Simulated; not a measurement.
## Property card for Sn$_{3}$PbS$_{4}$

All numbers below come from DFT PBE, scalar-relativistic, plane waves, PAW.

Cutoff 420 eV; k points 6×8×4 on the computed 8-atom cell (Γ-centred); Gaussian smearing, width 0.02 eV; no spin polarisation.

The structure is relaxed at this level of theory with its symmetry kept, and needn't be the ground state of this composition.

```
Sn Pb S
1.0
     4.40735    0.00000    0.00007
     0.00000    4.07498    0.00000
    -0.11248    0.00000   11.62060
Sn Pb S
3 1 4
Direct
  0.86674 0.50000 0.38235
  0.12818 0.00000 0.62096
  0.36266 0.00000 0.12994
  0.62166 0.50000 0.87595
  0.52543 0.50000 0.63999
  0.47065 0.00000 0.35141
  0.05451 0.00000 0.84536
  0.97017 0.50000 0.15405
```

(1) Formation energy from the elements' standard states (uncorrected)?

(2) Kohn–Sham band gap?

(3) Orbital (Löwdin) character of the top 1 eV of the valence band?

(4) Orbital (Löwdin) character of the lowest 1 eV of the conduction band?

(5) Electron masses at the edge by direction of the standard setting (m_e; one valley, along these axes only; no spin-orbit coupling)?

(6) Hole masses at the edge by direction of the standard setting (m_e; one valley, along these axes only; no spin-orbit coupling)?

(7) Bader charge by site (e)?

Spin-orbit coupling is left out, which matters for the bands of heavy elements. The cell holds layers, chains or molecules and no dispersion correction was added, so their binding is poorly described.

## Answers

(1) -0.472 eV/atom.

(2) 0.88 eV, indirect from (-0.500, 0.000, 0.161) to (0.000, 0.354, 0.000).

(3) S 3p 60 %, Sn 5s 19 %, Sn 5p 15 %.

(4) Sn 5p 46 %, Pb 6p 18 %, S 3p 15 %, S 3s 9 %, unprojected 4 %.

(5) x: 0.21; y: 0.17; z: 0.42.

(6) x: 1.3; y: 0.79; z: 16.

(7) Sn (1 in the cell) 0.98, Sn (1 in the cell) 0.96, Sn (1 in the cell) 0.95, Pb (1 in the cell) 0.96, S (1 in the cell) -0.95, S (1 in the cell) -0.96, S (1 in the cell) -0.96, S (1 in the cell) -0.97.

The cell was found from a structure generator's guess, not taken from experiment. Kohn–Sham gaps at this level usually fall short of measured ones. Löwdin shares on free-atom orbitals overweight diffuse shells in the empty bands.

Wall times with 8 atoms in the input, where recorded: PBE cell relaxation, 51 s; PBE single point, 70 s. They ran on 4 threads of Intel Xeon Platinum 8581C (Emerald Rapids). Launch command: `dft run input.yaml --threads 4 --pin off --max-ram 8192MiB --backend cpu --events-out ev --progress --plain --runs-dir out`. Each time covers all that its run computed. The hosts were shared, and the program was a development build.
